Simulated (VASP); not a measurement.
Here is a VASP 6.6.1 calculation.

The input INCAR:

```
SYSTEM = Cd2SO
PREC = Accurate
ENCUT = 520
EDIFF = 1E-6
ISMEAR = -1
SIGMA = 0.02
LREAL = .False.
LASPH = .True.
NELM = 100
ALGO = Fast
ISIF = 2
LWAVE = .False.
LCHARG = .True.
GGA = PE
LELF = .True.
LVHAR = .True.
NBANDS = 26
```

File KPOINTS:

```
Automatic mesh
0
Gamma
  6 6 4
  0 0 0
```

File POSCAR:

```
Cd2SO
1.0
    3.8592867240      0.0000000000      0.0000000000
   -1.9296433620      3.3422403435      0.0000000000
    0.0000000000      0.0000000000      6.3534433022
O S Cd
1 1 2
Direct
    0.6666666667      0.3333333333      0.0049300252
    0.3333333333      0.6666666667      0.4914436408
    0.6666666667      0.3333333333      0.6613578965
    0.3333333333      0.6666666667      0.0922684375
```

Potentials or basis: VASP PAW PBE potentials, release 64 (O, S, Cd).

Run with:

```sh
$ cat potpaw_PBE.64/O/POTCAR potpaw_PBE.64/S/POTCAR potpaw_PBE.64/Cd/POTCAR > POTCAR
$ mpirun -np 1 vasp_std > vasp.out
```

**Question.** Predict the band gap on the k mesh.

**Answer.** None (metal or under the smearing width).

**Question.** Estimate the largest force.

**Answer.** 0.133 eV/Å.

**Question.** What does it give for the pressure?

**Answer.** 3.0 GPa.

Stress tensor (GPa, compression positive):
```
2.84 0.00 0.00
0.00 2.84 0.00
0.00 0.00 3.18
```

The PBE single point behind this (4 atoms in its input) took 38 s (wall time) on one MPI rank of Intel Xeon Platinum 8488C (Sapphire Rapids). The host was shared, so the time is rough.
